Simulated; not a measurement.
Input and command of a calculation (plane waves; scalar-relativistic PAW potentials unless the input names others):

```yaml
crystal:
  lattice:
    - [-2.990032, -3.354366, 3.441117]
    - [-2.990799, 3.327326, -3.468097]
    - [1.456048, -4.942161, -5.112208]
  atoms:
    - { symbol: Al, position: [0.6915717399, 0.6155440926, 0.6758472283] }
    - { symbol: Al, position: [0.7123027243, 0.1205832383, 0.6612421782] }
    - { symbol: Al, position: [0.218478116, 0.1453071997, 0.6839888611] }
    - { symbol: Al, position: [0.2980424625, 0.8769849392, 0.3198184152] }
    - { symbol: Al, position: [0.2971732199, 0.3813684768, 0.3389479992] }
    - { symbol: Al, position: [0.4987479592, 0.5006946044, 0.0148306942] }
    - { symbol: Ta, position: [0.1848699883, 0.6355141587, 0.6501837935] }
    - { symbol: Ta, position: [0.8092070502, 0.8685128272, 0.352961885] }
    - { symbol: Ta, position: [0.7922297626, 0.3584516656, 0.3215377902] }
    - { symbol: Ta, position: [0.9932972985, 0.4955312999, 0.9871052989] }
    - { symbol: Ta, position: [0.4983820588, 0.9933636515, 0.9829505891] }
    - { symbol: Ta, position: [0.002109891, 0.9996714719, 0.0134671926] }
kpoints:
  mp_grid: { grid: [7, 7, 5] }
hamiltonian:
  xc: pbesol
scf:
  occupations: { method: gaussian, width: 0.1 }
output:
  forces: true
  eigenvalues: true
  stress: true
accuracy: high
```

```bash
dft run input.yaml --threads 4 --pin off --max-ram 9216MiB --backend cpu --events-out ev --progress --plain --runs-dir out
```

Abridged log:
```
Basis set: ecut = 420 eV, 3991 PW (Γ), exchange–correlation on 90×90×120 points (8 copies of the dense FFT grid, shifted against one another)
Bands: 60, of which v1, the nominal top of the filled ones, is band 48 counted from 1 (47 counted from 0)
Symmetry: 1 space group operations
k-points: 123 of 245 (time reversal used)
SCF iter   1: F=—  HF=-61988.170197 eV  |F-HF|=—  |Δ(HF+E_count)|=         —  Δρ=4.64e-3  dr2=1.03e-1  ethr=1.77e-3  ⟨swp⟩=6.5  Hψ=31664  notcnv=0
SCF iter   2: F=—  HF=-61988.158586 eV  |F-HF|=—  |Δ(HF+E_count)|=   1.16e-2  Δρ=2.42e-3  dr2=1.86e-2  ethr=1.07e-4  ⟨swp⟩=1.5  Hψ=8563  notcnv=0
SCF iter   3: F=—  HF=-61988.155341 eV  |F-HF|=—  |Δ(HF+E_count)|=   3.24e-3  Δρ=8.22e-4  dr2=2.73e-3  ethr=1.94e-5  ⟨swp⟩=2.1  Hψ=8525  notcnv=0
SCF iter   4: F=—  HF=-61988.154856 eV  |F-HF|=—  |Δ(HF+E_count)|=   4.84e-4  Δρ=1.78e-4  dr2=1.11e-4  ethr=2.84e-6  ⟨swp⟩=2.0  Hψ=9361  notcnv=0
SCF iter   5: F=—  HF=-61988.154835 eV  |F-HF|=—  |Δ(HF+E_count)|=   2.20e-5  Δρ=6.83e-5  dr2=1.73e-5  ethr=1.16e-7  ⟨swp⟩=2.0  Hψ=9806  notcnv=0
SCF iter   6: F=—  HF=-61988.154985 eV  |F-HF|=—  |Δ(HF+E_count)|=   1.50e-4  Δρ=1.92e-5  dr2=1.56e-6  ethr=1.80e-8  ⟨swp⟩=2.0  Hψ=9235  notcnv=0
SCF iter   7: F=-61988.154984 eV  HF=-61988.154984 eV  |F-HF|=3.07e-8  |Δ(HF+E_count)|=   2.52e-7  Δρ=4.82e-6  dr2=5.42e-8  ethr=1.04e-10  ⟨swp⟩=9.8  Hψ=35801  notcnv=0
SCF iter   8: F=—  HF=-61988.154984 eV  |F-HF|=—  |Δ(HF+E_count)|=   1.10e-8  Δρ=1.34e-6  dr2=1.02e-8  ethr=5.64e-11  ⟨swp⟩=2.0  Hψ=9741  notcnv=0
SCF iter   9: F=—  HF=-61988.154984 eV  |F-HF|=—  |Δ(HF+E_count)|=   1.43e-9  Δρ=4.03e-7  dr2=5.07e-10  ethr=1.07e-11  ⟨swp⟩=2.0  Hψ=9008  notcnv=0
SCF iter  10: F=-61988.154984 eV  HF=-61988.154984 eV  |F-HF|=7.28e-12  |Δ(HF+E_count)|=  1.02e-10  Δρ=8.16e-8  dr2=1.55e-11  ethr=1.00e-12  ⟨swp⟩=4.0  Hψ=22766  notcnv=0
SCF 1 converged in 10 iterations: F = -61988.154984 eV  dr2 = 1.55e-11
SCF converged after 10 iterations
Free energy (F): -61988.154984 eV
Harris-Foulkes:  -61988.154984 eV  (|F-HF|=7.28e-12)
Internal energy: -61988.124345 eV  (E = F + TS)
E sigma→0 (E₀):  -61988.139665 eV
Entropy (-TS):   -0.030639 eV (-2.553 meV/atom)
Fermi energy:    13.653194 eV
--- Forces (eV/Å), atoms counted from 1 ---
  atom   1  Al    -0.05668999     0.00269900     0.02496340
  atom   2  Al    -0.02846505    -0.02963747    -0.01226949
  atom   3  Al     0.04809535    -0.00373790     0.00093481
  atom   4  Al    -0.00722493     0.03290226     0.02569327
  atom   5  Al     0.01580763     0.02210358     0.00523958
  atom   6  Al    -0.02055711    -0.04833783    -0.00537411
  atom   7  Ta     0.06658354    -0.02104844    -0.11994576
  atom   8  Ta    -0.06820510     0.05684887     0.06665734
  atom   9  Ta     0.02229551     0.01229664     0.11164163
  atom  10  Ta     0.03364266     0.02943018    -0.03363454
  atom  11  Ta    -0.04139517    -0.04479510    -0.03773840
  atom  12  Ta     0.03611280    -0.00872408    -0.02616852
--- Stress (GPa, compression-positive) ---
       -4.174063       0.018829      -0.195847
        0.018829      -3.986118       0.134373
       -0.195847       0.134373      -4.266947
  P = ⅓ Tr σ = -4.1424 GPa (-41.424 kbar)
```

Apart from outputs and empty bands, the input differs from a reference run on usual settings in hamiltonian.xc: "pbe" → "pbesol"; accuracy: not typed → "high"; basis.ecutwfc: 420 → not typed. The reference, at the same geometry (not necessarily relaxed), gave pressure 0.08 GPa, largest force 0.091 eV/Å, no gap on the mesh. This run converged in 10 SCF iterations (reference: 7) with a total energy on another zero, pressure -4.14 GPa, largest force 0.139 eV/Å, no gap on the mesh.

It took 48 s on 4 threads of Arm Neoverse V1, on a shared host, peak memory 1.3 GiB.